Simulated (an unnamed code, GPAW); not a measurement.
# Geometry or basis: what sets the conductance of a Sn chain with a Ti atom bridging one bond

Wanted: T(E) of a Sn chain with a Ti atom bridging one bond at a relaxed geometry in two programs, beside the unrelaxed structure.

Main program and level: GPAW 26.7.0 and the unnamed code; unnamed-code plane waves; relaxation of the junction with the lead ends held; PAW set soft_1, in the first sound run; inputs show where later runs differ.

Report form: the programs' logs are mostly left out.

## (1) Starting point

The cell holds 13 atoms: 12 Sn and 1 Ti. Cell: a = 9.000 Å, b = 9.000 Å, c = 33.200 Å, α = 90.0°, β = 90.0°, γ = 90.0°. Regions: left lead, 6 atoms (6 Sn); channel, 1 atom (1 Ti); right lead, 6 atoms (6 Sn). Vacuum lies along a and b. The structure is stacked along c, and the current runs across the ab planes.

Coordinates:

```cif
data_structure
_symmetry_space_group_name_H-M 'P 1'
_symmetry_Int_Tables_number 1
_cell_length_a 9.0000
_cell_length_b 9.0000
_cell_length_c 33.2000
_cell_angle_alpha 90.000
_cell_angle_beta 90.000
_cell_angle_gamma 90.000
_cell_volume 2689.20
loop_
_atom_site_label
_atom_site_type_symbol
_atom_site_fract_x
_atom_site_fract_y
_atom_site_fract_z
_atom_site_occupancy
Sn1 Sn 0.50000 0.50000 0.04142 1
Sn2 Sn 0.50000 0.50000 0.12425 1
Sn3 Sn 0.50000 0.50000 0.20708 1
Sn4 Sn 0.50000 0.50000 0.28991 1
Sn5 Sn 0.50609 0.48974 0.37361 1
Sn6 Sn 0.50023 0.50439 0.45592 1
Ti7 Ti 0.72861 0.50011 0.49953 1
Sn8 Sn 0.50193 0.50144 0.54411 1
Sn9 Sn 0.49918 0.50240 0.62790 1
Sn10 Sn 0.50000 0.50000 0.71009 1
Sn11 Sn 0.50000 0.50000 0.79292 1
Sn12 Sn 0.50000 0.50000 0.87575 1
Sn13 Sn 0.50000 0.50000 0.95858 1
```

## (2) Relaxation

Transmission follows bond lengths closely, so the atoms between the held lead ends are relaxed first, from a slightly shaken start that lets symmetry break.

File input.yaml:

```yaml
crystal:
  lattice:
    - [9.0, 0.0, 0.0]
    - [0.0, 9.0, 0.0]
    - [0.0, 0.0, 33.2]
  atoms:
    - { symbol: Sn, position: [0.5, 0.5, 0.0414156627] }
    - { symbol: Sn, position: [0.5, 0.5, 0.124246988] }
    - { symbol: Sn, position: [0.5, 0.5, 0.2070783133] }
    - { symbol: Sn, position: [0.5, 0.5, 0.2899096386] }
    - { symbol: Sn, position: [0.5060891885, 0.4897388936, 0.3736066843] }
    - { symbol: Sn, position: [0.5002321241, 0.5043941667, 0.4559207493] }
    - { symbol: Ti, position: [0.7286056371, 0.5001058125, 0.4995335276] }
    - { symbol: Sn, position: [0.5019349497, 0.5014403562, 0.5441052656] }
    - { symbol: Sn, position: [0.4991756539, 0.5023981356, 0.6278954663] }
    - { symbol: Sn, position: [0.5, 0.5, 0.7100903614] }
    - { symbol: Sn, position: [0.5, 0.5, 0.7929216867] }
    - { symbol: Sn, position: [0.5, 0.5, 0.875753012] }
    - { symbol: Sn, position: [0.5, 0.5, 0.9585843373] }
kpoints:
  mp_grid: { grid: [1, 1, 3] }
hamiltonian:
  xc: pbe
  pseudopotentials: { kind: paw, paw: { folder: soft_1 } }
scf:
  occupations: { method: fermi_dirac, width: 0.1 }
relax:
  f_tol: 0.03
  max_steps: 80
  constraints: [{ sites: [0, 1, 2, 3, 9, 10, 11, 12] }]
```

Launch:

```console
dft run input.yaml --threads 4 --pin off --max-ram 8192MiB --backend cpu --events-out ev --progress --plain --runs-dir out
```

Wall time 2.8 min (4 threads of Intel Xeon 6975P-C (Granite Rapids), shared host); peak memory 2.9 GiB.

The steps of the relaxation:

| step | energy less that of the first step (eV) | largest force component (eV/Å) |
| --- | --- | --- |
| 1 | 0.0000 | 1.3151 |
| 2 | -0.1111 | 0.4928 |
| 3 | -0.2169 | 0.2320 |
| 4 | -0.3120 | 0.1901 |
| 5 | -0.4017 | 0.2157 |
| 6 | -0.4580 | 0.2006 |
| 7 | -0.4990 | 0.1245 |
| 8 | -0.5261 | 0.0431 |
| 9 | -0.5426 | 0.0554 |
| 10 | -0.5561 | 0.0659 |
| 11 | -0.5679 | 0.0369 |
| 12 | -0.5789 | 0.0476 |
| 13 | -0.5886 | 0.0363 |
| 14 | -0.5962 | 0.0172 |
| 15 | -0.6004 | 0.0142 |
| 16 | -0.6014 | 0.0223 |

The atoms that moved most (Å):

| atom | dx | dy | dz | length |
| --- | --- | --- | --- | --- |
| Sn9 | 1.887 | -0.116 | 0.552 | 1.970 |
| Sn5 | 1.775 | -0.020 | -0.554 | 1.860 |
| Sn8 | 1.096 | -0.033 | 0.670 | 1.285 |
| Sn6 | 1.062 | -0.056 | -0.621 | 1.232 |
| Ti7 | 0.574 | -0.349 | 0.023 | 0.672 |

This step gave:

* free energy: -74773.0886 eV
* smearing term TS: 0.5648 eV
* symmetry operations: 1

The relaxation lowered the energy of the cell by 0.601 eV.

## (3) Plane waves, PBE

Plane waves give the reference curve, free of the bias of atom-centred orbitals.

This step: unnamed-code plane waves; Landauer transmission by layers, zero bias; PAW set soft_1 (unnamed code).

File input.yaml:

```yaml
crystal:
  lattice:
    - [9.0, 0.0, 0.0]
    - [0.0, 9.0, 0.0]
    - [0.0, 0.0, 33.2]
  atoms:
    - { symbol: Sn, position: [0.5, 0.5, 0.0414156627] }
    - { symbol: Sn, position: [0.5, 0.5, 0.124246988] }
    - { symbol: Sn, position: [0.5, 0.5, 0.2070783133] }
    - { symbol: Sn, position: [0.5, 0.5, 0.2899096386] }
    - { symbol: Sn, position: [0.7033030491, 0.4875116061, 0.3569142956] }
    - { symbol: Sn, position: [0.6182781368, 0.4981169203, 0.4372098121] }
    - { symbol: Ti, position: [0.7923459228, 0.4613383451, 0.5002213971] }
    - { symbol: Sn, position: [0.6237421401, 0.4977628833, 0.5642960445] }
    - { symbol: Sn, position: [0.7088908265, 0.4895593069, 0.6445277137] }
    - { symbol: Sn, position: [0.5, 0.5, 0.7100903614] }
    - { symbol: Sn, position: [0.5, 0.5, 0.7929216867] }
    - { symbol: Sn, position: [0.5, 0.5, 0.875753012] }
    - { symbol: Sn, position: [0.5, 0.5, 0.9585843373] }
kpoints:
  mp_grid: { grid: [1, 1, 3] }
hamiltonian:
  xc: pbe
  pseudopotentials: { kind: paw, paw: { folder: soft_1 } }
scf:
  occupations: { method: fermi_dirac, width: 0.1 }
output:
  transmission:
    leads: [[0, 1]]
    e_range: [-2, 2]
    de: 0.025
    kmesh: [1, 1]
    reduced_basis: true
  write_potential: true
  write_density: true
  volumetric_format: npy
  elf: true
```

Wall time 92 s (4 threads); peak memory 2.9 GiB.

Numbers from this step:

```yaml
free_energy: -74773.0885 eV
lead_level: 0 eV from the Fermi level
transmission_at_the_fermi_level_one_spin: 0.9127
open_channels_of_the_lead_at_the_fermi_level_one_spin: 3
step_of_the_potential_along_the_lead: 9.3 meV
offset_of_the_lead: 0 Å
filling_of_the_lead_less_its_bulk_value_in_size: 15.4 meV
conductance: 0.9108 G₀
```

One spin. The transmission, zone mean by energy, zero at the Fermi level:

| energy (eV) | transmission, zone mean |
| --- | --- |
| -2.000 | 0.0332 |
| -1.900 | 0.0471 |
| -1.800 | 0.0757 |
| -1.700 | 0.152 |
| -1.600 | 0.471 |
| -1.525 | 0.988 |
| -1.500 | 0.762 |
| -1.400 | 0.107 |
| -1.300 | 0.0173 |
| -1.200 | 0.00276 |
| -1.100 | 0.0687 |
| -1.025 | 1.000 |
| -1.000 | 0.971 |
| -0.900 | 0.988 |
| -0.800 | 0.813 |
| -0.700 | 0.883 |
| -0.600 | 0.953 |
| -0.500 | 1.00 |
| -0.400 | 1.02 |
| -0.375 | 1.02 |
| -0.300 | 1.01 |
| -0.200 | 1.00 |
| -0.100 | 0.975 |
| 0.000 | 0.913 |
| 0.100 | 0.834 |
| 0.200 | 0.779 |
| 0.300 | 0.799 |
| 0.400 | 0.912 |
| 0.500 | 1.11 |
| 0.600 | 1.35 |
| 0.700 | 1.84 |
| 0.800 | 2.48 |
| 0.850 | 2.59 |
| 0.900 | 2.55 |
| 1.000 | 2.11 |
| 1.100 | 1.72 |
| 1.200 | 1.53 |
| 1.300 | 1.43 |
| 1.400 | 1.35 |
| 1.500 | 1.28 |
| 1.600 | 1.19 |
| 1.700 | 1.14 |
| 1.800 | 1.11 |
| 1.900 | 1.12 |
| 2.000 | 1.17 |

One spin. The open channels, zone mean by energy, zero at the Fermi level:

| energy (eV) | open channels, zone mean |
| --- | --- |
| -2.000 | 1 |
| -1.800 | 1 |
| -1.600 | 1 |
| -1.400 | 1 |
| -1.200 | 1 |
| -1.000 | 1 |
| -0.800 | 3 |
| -0.600 | 3 |
| -0.400 | 3 |
| -0.200 | 3 |
| 0.000 | 3 |
| 0.200 | 3 |
| 0.400 | 3 |
| 0.600 | 3 |
| 0.800 | 3 |
| 1.000 | 3 |
| 1.200 | 3 |
| 1.400 | 3 |
| 1.600 | 3 |
| 1.800 | 3 |
| 2.000 | 3 |

Crystal 0, spin -, k parallel (0, 0); distinct values, listed up to 1.5 1/Å. Im kz of the slowest decaying states against energy, zero at the Fermi level:

| energy (eV) | decay 1 (Å⁻¹) | decay 2 (Å⁻¹) | decay 3 (Å⁻¹) | decay 4 (Å⁻¹) |
| --- | --- | --- | --- | --- |
| -2.000 | 0.512 | 0.512 | 1.19 | 1.31 |
| -1.800 | 0.467 | 0.468 | 1.17 | 1.29 |
| -1.600 | 0.417 | 0.418 | 1.15 | 1.27 |
| -1.400 | 0.360 | 0.360 | 1.12 | 1.24 |
| -1.200 | 0.290 | 0.291 | 1.10 | 1.22 |
| -1.000 | 0.196 | 0.197 | 1.07 | 1.20 |
| -0.800 | 1.05 | 1.18 | 1.26 | 1.26 |
| -0.600 | 1.02 | 1.16 | 1.24 | 1.24 |
| -0.400 | 0.995 | 1.13 | 1.22 | 1.22 |
| -0.200 | 0.968 | 1.11 | 1.20 | 1.20 |
| 0.000 | 0.939 | 1.08 | 1.18 | 1.18 |
| 0.200 | 0.910 | 1.06 | 1.16 | 1.16 |
| 0.400 | 0.880 | 1.03 | 1.14 | 1.14 |
| 0.600 | 0.849 | 1.01 | 1.12 | 1.12 |
| 0.800 | 0.817 | 0.981 | 1.09 | 1.10 |
| 1.000 | 0.783 | 0.954 | 1.07 | 1.08 |
| 1.200 | 0.748 | 0.925 | 1.04 | 1.05 |
| 1.400 | 0.711 | 0.896 | 1.02 | 1.03 |
| 1.600 | 0.672 | 0.866 | 0.990 | 1.01 |
| 1.800 | 0.631 | 0.834 | 0.962 | 0.982 |
| 2.000 | 0.587 | 0.802 | 0.934 | 0.956 |

Crystal 0, spin -, k parallel (0, 0). Table of Re kz of states that move upwards by energy, zero at the Fermi level:

| energy (eV) | channel 1 (Å⁻¹) | channel 2 (Å⁻¹) | channel 3 (Å⁻¹) |
| --- | --- | --- | --- |
| -2.000 | -1.06 | - | - |
| -1.900 | -1.05 | - | - |
| -1.800 | -1.04 | - | - |
| -1.700 | -1.03 | - | - |
| -1.600 | -1.02 | - | - |
| -1.500 | -1.01 | - | - |
| -1.400 | -0.999 | - | - |
| -1.300 | -0.990 | - | - |
| -1.200 | -0.981 | - | - |
| -1.100 | -0.972 | - | - |
| -1.000 | -0.963 | - | - |
| -0.900 | -0.954 | - | - |
| -0.800 | -0.945 | 0.0844 | 0.0875 |
| -0.700 | -0.937 | 0.174 | 0.176 |
| -0.600 | -0.928 | 0.232 | 0.233 |
| -0.500 | -0.920 | 0.278 | 0.279 |
| -0.400 | -0.911 | 0.318 | 0.318 |
| -0.300 | -0.903 | 0.353 | 0.354 |
| -0.200 | -0.894 | 0.385 | 0.386 |
| -0.100 | -0.886 | 0.415 | 0.416 |
| 0.000 | -0.878 | 0.444 | 0.444 |
| 0.100 | -0.869 | 0.470 | 0.471 |
| 0.200 | -0.861 | 0.496 | 0.496 |
| 0.300 | -0.853 | 0.520 | 0.520 |
| 0.400 | -0.845 | 0.543 | 0.544 |
| 0.500 | -0.837 | 0.566 | 0.566 |
| 0.600 | -0.829 | 0.587 | 0.588 |
| 0.700 | -0.821 | 0.609 | 0.609 |
| 0.800 | -0.813 | 0.629 | 0.630 |
| 0.900 | -0.805 | 0.649 | 0.650 |
| 1.000 | -0.797 | 0.669 | 0.669 |
| 1.100 | -0.789 | 0.688 | 0.689 |
| 1.200 | -0.782 | 0.707 | 0.708 |
| 1.300 | -0.774 | 0.726 | 0.726 |
| 1.400 | -0.766 | 0.744 | 0.745 |
| 1.500 | -0.759 | 0.762 | 0.763 |
| 1.600 | -0.751 | 0.780 | 0.781 |
| 1.700 | -0.743 | 0.798 | 0.798 |
| 1.800 | -0.736 | 0.816 | 0.816 |
| 1.900 | -0.728 | 0.833 | 0.834 |
| 2.000 | -0.720 | 0.851 | 0.851 |

The electrostatic potential energy of an electron (with the applied field's), less the Fermi level, planar mean oscillates, so the rows of the table below give means over windows of 2.51 Å about each position, cut where the curve ends. Its first 14 maxima inside the range that stand out by 2 % of the span (Å: eV): 1.3: 3.05, 2.8: 4.10, 4.1: 3.03, 5.5: 4.10, 6.9: 3.01, 8.3: 4.05, 10.8: 3.47, 11.8: 2.78, 13.1: 3.81, 15.5: 2.92, 17.7: 2.99, 20.1: 3.82, 21.4: 2.79, 22.4: 3.41. Its first 14 minima: 1.0: 2.98, 1.8: 2.98, 3.8: 2.97, 4.4: 2.97, 6.5: 2.96, 7.2: 2.94, 10.0: 2.78, 11.5: 2.70, 12.2: 2.72, 14.9: 2.44, 16.7: 1.72, 18.3: 2.46, 21.1: 2.73, 21.8: 2.70.

The electrostatic potential energy of an electron (with the applied field's), less the Fermi level, planar mean by z; means over each step:

| z (Å) | electrostatic potential energy of an electron (with the applied field's), less the Fermi level, planar mean (eV) |
| --- | --- |
| 1.25 | 3.38 |
| 3.76 | 3.39 |
| 6.27 | 3.42 |
| 8.79 | 3.37 |
| 11.29 | 2.95 |
| 13.80 | 3.08 |
| 16.31 | 2.35 |
| 18.82 | 2.91 |
| 21.33 | 3.07 |
| 23.84 | 3.22 |
| 26.35 | 3.35 |
| 28.86 | 3.37 |
| 31.37 | 3.41 |

The valence density, planar mean oscillates, so the rows of the table below give means over windows of 2.66 Å about each position, cut where the curve ends. Its maxima inside the range that stand out by 2 % of the span (Å: e/Å³): 1.3: 0.154, 4.1: 0.155, 6.9: 0.153, 9.6: 0.155, 11.8: 0.154, 14.5: 0.155, 16.7: 0.137, 18.7: 0.156, 21.4: 0.155, 23.6: 0.155, 26.3: 0.153, 29.1: 0.155, 31.9: 0.154. Its minima: 2.8: 0.0162, 5.5: 0.0163, 8.3: 0.0165, 10.8: 0.0268, 13.1: 0.0184, 15.6: 0.0261, 17.6: 0.0253, 20.1: 0.0184, 22.4: 0.0282, 24.9: 0.0165, 27.7: 0.0164, 30.4: 0.0162.

Table of valence density, planar mean by z; means over each step:

z (Å), valence density, planar mean (e/Å³) and a bar from the least value:
```
     1.33      0.064 ####
     3.99      0.064 ####
     6.65      0.064 ####
     9.31      0.066 ######
    11.97      0.067 #######
    14.63      0.069 #########
    17.29      0.077 #################
    19.95      0.065 #####
    22.61      0.090 ##############################
    25.27      0.061 #
    27.93      0.061 
    30.59      0.060
```

ELF in the ca plane at fractional y = 0.488, with atoms of Sn within 0.2 Å of it. It is the smooth field of the valence electrons, not physical close to the nuclei.

Ten even steps from '0' (0.00) to '9' (0.73), each cell a mean:
```
00000000134554321011110000000111101235565320
00000001357887642112210001100122212367888642
00000002589998763224421146511244323578899874
00000014788777775335641489951466434677668885
21100024786544565446762599962576545654445786
43211125764212456545674489953665446642013576
65432235753000256433455346525543346530002566
76544445653000256421136521146410135631002566
67654445664212466310015742375200035643224565
46754334565433476410025753475300036754345654
35643101466444577532245753476432357864346642
14642000356433578754456642367655568753346530
24653001456422368877777531246777788642236641
45654323566311246888876421135678886421136654
55566555676300024566654210013456654200026776
65457778885200001334332100001233321000015788
53346788863100000011110000000011100000013688
32224566542000000000000000000000000000001356
21112333210000000000000000000000000000000123
10000111000000000000000000000000000000000000
00000000000000000000000000000000000000000000
00000000000000000000000011100000000000000000
00000000000000000000000011100000000000000000
00000000001122100000000011100000000012221100
```
Columns run along c (16.0 Å, from fractional 0.23 to 0.71 of the cell), rows up along a (9.0 Å). Atoms in or near the plane, at fractional coordinates: Sn at (0.29, 0.50), Sn at (0.36, 0.70), Sn at (0.44, 0.62), Sn at (0.56, 0.62), Sn at (0.64, 0.71).

Valence density in the ca plane at fractional y = 0.488, with atoms of Sn within 0.2 Å of it. It is the smooth field of the valence electrons, not physical close to the nuclei.

Values in units of 1e0 e/Å³, 13 rows by 16 columns, each cell a mean:
```
0.0 0.0 0.0 0.0 0.0 0.0 0.0 0.0 0.0 0.0 0.0 0.0 0.0 0.0 0.0 0.0
0.0 0.0 0.0 0.0 0.1 0.1 0.0 0.0 0.4 1.4 0.1 0.0 0.0 0.1 0.1 0.0
0.0 0.0 0.0 0.2 1.4 0.3 0.1 0.1 1.7 6.5 0.3 0.1 0.1 0.9 1.3 0.1
0.0 0.0 0.1 0.8 8.2 1.3 0.4 0.9 0.7 1.9 0.5 1.2 0.3 4.1 6.1 0.2
0.1 0.1 0.2 0.5 4.0 0.7 2.7 6.4 0.4 0.2 1.3 7.8 0.8 1.7 2.5 0.3
0.7 0.9 3.2 0.4 0.2 0.2 1.7 4.1 0.2 0.1 0.7 4.2 0.5 0.2 0.2 1.1
1.4 2.0 7.7 0.5 0.1 0.1 0.2 0.3 0.1 0.0 0.1 0.3 0.1 0.0 0.1 2.4
0.4 0.5 1.5 0.2 0.0 0.0 0.0 0.0 0.0 0.0 0.0 0.0 0.0 0.0 0.0 0.5
0.1 0.1 0.1 0.0 0.0 0.0 0.0 0.0 0.0 0.0 0.0 0.0 0.0 0.0 0.0 0.1
0.0 0.0 0.0 0.0 0.0 0.0 0.0 0.0 0.0 0.0 0.0 0.0 0.0 0.0 0.0 0.0
0.0 0.0 0.0 0.0 0.0 0.0 0.0 0.0 0.0 0.0 0.0 0.0 0.0 0.0 0.0 0.0
0.0 0.0 0.0 0.0 0.0 0.0 0.0 0.0 0.0 0.0 0.0 0.0 0.0 0.0 0.0 0.0
0.0 0.0 0.0 0.0 0.0 0.0 0.0 0.0 0.0 0.0 0.0 0.0 0.0 0.0 0.0 0.0
```
Columns run along c (16.0 Å, from fractional 0.23 to 0.71 of the cell), rows up along a (9.0 Å). Atoms in or near the plane, at fractional coordinates: Sn at (0.29, 0.50), Sn at (0.36, 0.70), Sn at (0.44, 0.62), Sn at (0.56, 0.62), Sn at (0.64, 0.71).

Electrostatic potential energy in the ca plane at fractional y = 0.488, with atoms of Sn within 0.2 Å of it. With pseudopotentials it is smooth inside the atoms' cores, unlike the true potential.

Ten even steps from '0' (-33 eV) to '9' (2 eV), each cell a mean:
```
99999999999999999999999888889999999999999999
99999999999999999999998876778999999999999999
99999999999999999999998632368999999999999999
99999999998777899999997300027899999987778999
99999999986323689999987200016899999863125799
99999999972242278887787200016877788731531589
99999999860797158742357520157521267615991489
99999999860696157403216776676125226623971488
89998777873010377149924888885189706751002687
47885212677535787239814899986158516886457763
15761252278888898512116899997311148998888731
13750796168999999854468999998754579999998615
14750684168999999988889999999988899999999723
26873111489999999999999999999999999999999851
78987546789999999999999999999999999999999986
89999888999999999999999999999999999999999998
99999999999999999999999999999999999999999999
99999999999999999999999999999999999999999999
99999999999999999999999999999999999999999999
99999999999999999999999999999999999999999999
99999999999999999999999999999999999999999999
99999999999999999999999999999999999999999999
99999999999999999999999999999999999999999999
99999999999999999999999988899999999999999999
```
Columns run along c (16.0 Å, from fractional 0.23 to 0.71 of the cell; values clipped at the 3rd and 97th percentile), rows up along a (9.0 Å). Atoms in or near the plane, at fractional coordinates: Sn at (0.29, 0.50), Sn at (0.36, 0.70), Sn at (0.44, 0.62), Sn at (0.56, 0.62), Sn at (0.64, 0.71).

T at the Fermi level is 0.913 of 3 open channels a spin.

[end of part 1 of 2]

[Logs are printed without paths, hosts, clocks, repeated set-up lines and the standing remarks that a program may print on its own settings, such as how far it seeks lower states.]

[Hosts, paths, dates, database ids (printed as entryN), source tags and the programs' standing remarks are cut or masked in the printed files.]
